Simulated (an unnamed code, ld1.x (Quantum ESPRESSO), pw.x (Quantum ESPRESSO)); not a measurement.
## Pm (Z = 61): does the RRKJ potential hold in the solid?

Pm (Z = 61), norm-conserving RRKJ (Kleinman–Bylander form), made with ld1.x (Quantum ESPRESSO) 7.5 (PBEsol, scalar-relativistic). Core [Xe], reference 4f5 5d0 6s1.5 6p0 (charge +0.5). Waves: 6p (bound, empty): rc 4.20 bohr; 5d (bound, empty): rc 3.95 bohr; 4f (bound): rc 1.65 bohr; 6s (bound): rc 3.25 bohr. Local part: the s channel. Core correction: Bessel-smoothed model core inside 1.00 bohr.

Crystal test: sc Pm in pw.x 7.5, no spin, 13³ k-points, Fermi–Dirac smearing 0.01 Ry, cutoffs 170/680 Ry. The reference is all-electron LAPW (unnamed code) with the same functional, mesh and smearing; V0 and B0 come from Birch–Murnaghan fits to the pressures at five volumes. Errors are pseudo minus all-electron; Δ is the rms difference of the E(V) curves that follow from these fits, minima aligned, over ±6 % about the mean V0. Mesh and smearing are coarse, so the numbers serve the comparison and aren't converged zero-temperature values; the lattice is a test structure that the element need not adopt. Spin polarisation and strong correlation are left out, which matters for this element.

| V (Å³/atom) | P all-electron (GPa) | P pseudo (GPa) |
| --- | --- | --- |
| 15.513 | 9.87 | -84.23 |
| 15.921 | 4.73 | -79.64 |
| 16.329 | 0.54 | -75.14 |
| 16.737 | -2.79 | -70.96 |
| 17.145 | -5.45 | -67.12 |

All-electron: a0 = 2.540 Å (V0 = 16.39 Å³/atom), B0 = 144.9 GPa.

Pseudopotential: mean pressure error (GPa): -76.80. The pressure does not cross zero within the volumes sampled, so no fit is given. The largest radius (4.20 bohr) exceeds half the bond length (2.40 bohr), so the spheres overlap, which is one possible source of error among others. This is a poor potential for the solid. The pseudo pressure rises with volume over the whole range, a mechanical instability. Atomic configuration tests: 7 of 7 tests not solved or not reliable.

Problem. At the middle volume, how do free energy and pressure move when the wave cutoff is lowered (ecutrho kept at four times it)?

Solution.

```json
{"cutoff (Ry)": "76", "shift of F (meV/atom)": "+520.1", "shift of P (GPa)": "-60.68"}
{"cutoff (Ry)": "102", "shift of F (meV/atom)": "+72.8", "shift of P (GPa)": "-3.72"}
{"cutoff (Ry)": "136", "shift of F (meV/atom)": "+8.7", "shift of P (GPa)": "-0.13"}
```

Input at the middle volume:

```
&control
  calculation='scf', prefix='x', pseudo_dir='./', outdir='./tmp', tstress=.true., disk_io='none'
/
&system
  ibrav=0, nat=1, ntyp=1, ecutwfc=170, ecutrho=680, nbnd=11,
  occupations='smearing', smearing='fd', degauss=0.01
/
&electrons
  conv_thr=1e-09, mixing_beta=0.4, electron_maxstep=70
/
ATOMIC_SPECIES
Pm 1.0 Pm.UPF
CELL_PARAMETERS angstrom
  2.53699647 0.00000000 0.00000000
  0.00000000 2.53699647 0.00000000
  0.00000000 0.00000000 2.53699647
ATOMIC_POSITIONS crystal
Pm 0.0000 0.0000 0.0000
K_POINTS automatic
13 13 13 0 0 0
```

```bash
pw.x < Pm.scf.in > Pm.scf.out
```

Lines of the output:

```
Message from routine setup:
     using ibrav=0 with symmetry is DISCOURAGED, use correct ibrav instead
     lattice parameter (alat)  =       4.7942  a.u.
     unit-cell volume          =     110.1936 (a.u.)^3
     number of electrons       =         7.00
     number of Kohn-Sham states=           11
     kinetic-energy cutoff     =     170.0000  Ry
     charge density cutoff     =     680.0000  Ry
     scf convergence threshold =      1.0E-09
     Exchange-correlation= PBESOL
     number of k points=    84  Fermi-Dirac smearing, width (Ry)=  0.0100
     iteration #  1     ecut=   170.00 Ry     beta= 0.40
     total energy              =     -86.38600692 Ry
     estimated scf accuracy    <       5.42387649 Ry
     iteration #  2     ecut=   170.00 Ry     beta= 0.40
     total energy              =     -87.95060429 Ry
     estimated scf accuracy    <       3.11805271 Ry
     iteration #  3     ecut=   170.00 Ry     beta= 0.40
     total energy              =     -88.33565817 Ry
     estimated scf accuracy    <       0.01837427 Ry
     iteration #  4     ecut=   170.00 Ry     beta= 0.40
     total energy              =     -88.33528030 Ry
     estimated scf accuracy    <       0.00829130 Ry
     iteration #  5     ecut=   170.00 Ry     beta= 0.40
     total energy              =     -88.33627282 Ry
     estimated scf accuracy    <       0.00033212 Ry
     iteration #  6     ecut=   170.00 Ry     beta= 0.40
     total energy              =     -88.33613159 Ry
     estimated scf accuracy    <       0.00081702 Ry
     iteration #  7     ecut=   170.00 Ry     beta= 0.40
     total energy              =     -88.33627034 Ry
     estimated scf accuracy    <       0.00012500 Ry
     iteration #  8     ecut=   170.00 Ry     beta= 0.40
     total energy              =     -88.33629089 Ry
     estimated scf accuracy    <       0.00001179 Ry
     iteration #  9     ecut=   170.00 Ry     beta= 0.40
     total energy              =     -88.33629108 Ry
     estimated scf accuracy    <       0.00000217 Ry
     iteration # 10     ecut=   170.00 Ry     beta= 0.40
     total energy              =     -88.33629060 Ry
     estimated scf accuracy    <       0.00000160 Ry
     iteration # 11     ecut=   170.00 Ry     beta= 0.40
     the Fermi energy is    13.7568 ev
!    total energy              =     -88.33629077 Ry
     estimated scf accuracy    <          7.6E-10 Ry
     smearing contrib. (-TS)   =      -0.02104812 Ry
     The total energy is F=E-TS. E is the sum of the following terms:
     one-electron contribution =       9.34278750 Ry
     hartree contribution      =       5.02216687 Ry
     xc contribution           =     -73.68125042 Ry
     ewald contribution        =     -28.99894660 Ry
     convergence has been achieved in  11 iterations
          total   stress  (Ry/bohr**3)                   (kbar)     P=     -751.38
     Message from routine punch:
     Nothing written, as per user request (disk_io='none')
```

The run at the middle volume (84 k-points, 11 iterations) took about 33 s on one core of a shared host (Neoverse-V2, 96 threads, 742 GiB, load 42).
